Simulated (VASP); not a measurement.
The system is TiSe.

```
CELL_PARAMETERS angstrom
6.20601 3.10300 3.10300
3.10300 6.20601 3.10300
3.10300 3.10300 6.20601
ATOMIC_POSITIONS crystal
Ti 0.00000 0.00000 0.00000
Ti 0.50000 0.50000 0.50000
Se 0.12500 0.12500 0.12500
Se 0.62500 0.62500 0.62500
```

The cell comes from a database or a generator and needn't be the stable form of this composition.

Base run:

* Program: VASP 6.6.1
* Functional: PBE
* Potentials or basis: VASP PAW PBE potentials, release 64 (Ti_sv, Se)
* Cutoff: 520 eV
* k mesh: 5 × 5 × 5
* Occupations: gaussian, width 0.05 eV
* Spin: collinear spin, antiferromagnetic start
* Starting moments: [1.0, -1.0, 0.0, 0.0] μB
* Hubbard terms: Ti d U = 8 eV

Its results: band gap on the k mesh 2.50 eV; pressure 3.1 GPa; net moment 0.00 μB per cell; site moments Ti +1.76, -1.76; Se +0.01, -0.01 μB.

Problem. The run is repeated on the same cell with these changes: hubbard terms from Ti d U = 8 eV to Ti d U = 3 eV; further incar settings from ALGO = Fast; EDIFF = 1e-06 to ALGO = Normal; EDIFF = 1e-06; NBANDS = 30. What comes out?

Solution. Band gap on the k mesh 1.12 eV; pressure -0.9 GPa; net moment 0.00 μB per cell; site moments Ti +1.65, -1.65; Se +0.02, -0.02 μB.

Caveats: an odd mesh through Γ misses points on the zone boundary, where band edges often lie.

Not every run made on this cell is shown here.

Of two timed runs behind this (PBE+U single point; inputs of 4 atoms), the shorter took 12 min of wall time and the longer 29 min, on one MPI rank of AMD EPYC 7R13 (Zen 3). Launch command: `mpirun -np 1 vasp_std > vasp.out`. The hosts were shared with other jobs.
